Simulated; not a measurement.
Computed with DFT PBE, scalar-relativistic, plane waves, PAW. Settings: cutoff 420 eV, Γ-centred meshes spaced at most about 0.3 Å⁻¹, and about 0.25 Å⁻¹ or finer for metals (2π included), Gaussian smearing. No spin polarisation.

All energies are static (0 K, no zero-point motion).

Question: Order these relaxed structures of ZrNb₃N by energy, lowest first, with the energy over the lowest of them.
A.

```
CELL_PARAMETERS angstrom
4.34949 0.00000 0.00000
0.00000 4.34949 0.00000
0.00000 0.00000 4.34949
ATOMIC_POSITIONS crystal
Zr 0.50000 0.50000 0.50000
Nb 0.00000 0.50000 0.00000
Nb 0.00000 0.00000 0.50000
Nb 0.50000 0.00000 0.00000
N 0.00000 0.00000 0.00000
```

B.

```
CELL_PARAMETERS angstrom
3.02580 0.00000 0.00000
0.00000 3.13282 0.00000
0.00000 0.00000 8.78365
ATOMIC_POSITIONS crystal
Zr 0.00000 0.00000 0.50000
Nb 0.50000 0.50000 0.75529
Nb 0.50000 0.50000 0.24471
Nb 0.00000 0.00000 0.00000
N 0.50000 0.50000 0.00000
```

Answer: A (0 meV/atom), B (119 meV/atom). Forms: A antiperovskite type, Pm-3m; B Pmmm. Counting Nb or Zr atoms around N (for each partner element, those within 1.25 times its shortest distance or 1.15 times the sum of covalent radii, where it is the nearest in units of that sum or under 1.3): A has N 6; B has N 6. Origin: A, invented; B, invented, then shaken at random and relaxed again.

Cells relaxed within their symmetry can be saddle points. Some candidate types were left out of the draw beforehand, so a known form may be missing.
